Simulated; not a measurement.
TiW2N3: stable or not

The structure comes from a generated guess, relaxed at this level; another structure or a mixture of phases may lie lower.

The calculation used DFT PBE, scalar-relativistic, plane waves, PAW. Plane waves to 420 eV, a 12×12×14 mesh through Γ for the 6-atom cell and 0.10 eV Gaussian smearing; no spin polarisation.

```yaml
crystal:
  lattice:
    - [4.97442, 0.00000, 0.00000]
    - [-2.48721, 4.30797, 0.00000]
    - [0.00000, 0.00000, 2.81436]
  atoms:
    - { symbol: Ti, position: [0.00000, 0.00000, 0.50000] }
    - { symbol: W, position: [0.66667, 0.33333, 0.50000] }
    - { symbol: W, position: [0.33333, 0.66667, 0.50000] }
    - { symbol: N, position: [0.66758, 0.00000, 0.00000] }
    - { symbol: N, position: [0.33242, 0.33242, 0.00000] }
    - { symbol: N, position: [0.00000, 0.66758, 0.00000] }
```

Formation energies are uncorrected and refer to the elements' standard structures at the same level (N₂ as a molecule).

Problem. These tests were run: energy against the elements; random kick, then relaxation without symmetry; phonons on a 2×2×4 q mesh; elastic tensor. What do they show?

Solution.

```tsv
test	result
energy against the elements	−0.74 eV/atom
random kick, then relaxation without symmetry	returns
phonons on a 2×2×4 q mesh	no imaginary mode on the mesh
elastic tensor	least eigenvalue 197 GPa
```

It fails none of these tests. Other phases of the system weren't compared here, so this isn't yet thermodynamic stability.

Spin–orbit coupling, which can matter for W, is left out. The kick test ran on a coarse mesh. The run for the phonons used a 12×12×16 k mesh and Fermi–Dirac smearing of 0.15 eV. The run for the elastic tensor used a 12×12×16 k mesh and Fermi–Dirac smearing of 0.15 eV.

Wall times, where recorded: PBE single point (3 runs, 6 atoms), 1.2 to 3 s each; PBE cell relaxation (6 atoms), 9.4 s; PBE elastic-constant run (6 atoms), 7.6 min; PBE phonon run, 30 min. They ran on 4 threads of Intel Xeon 6975P-C (Granite Rapids). Launch command: `dft run input.yaml --threads 4 --pin off --max-ram 8192MiB --backend cpu --events-out ev --progress --plain --runs-dir out`. This isn't a like-for-like benchmark. The hosts were shared, and the program was a development build.
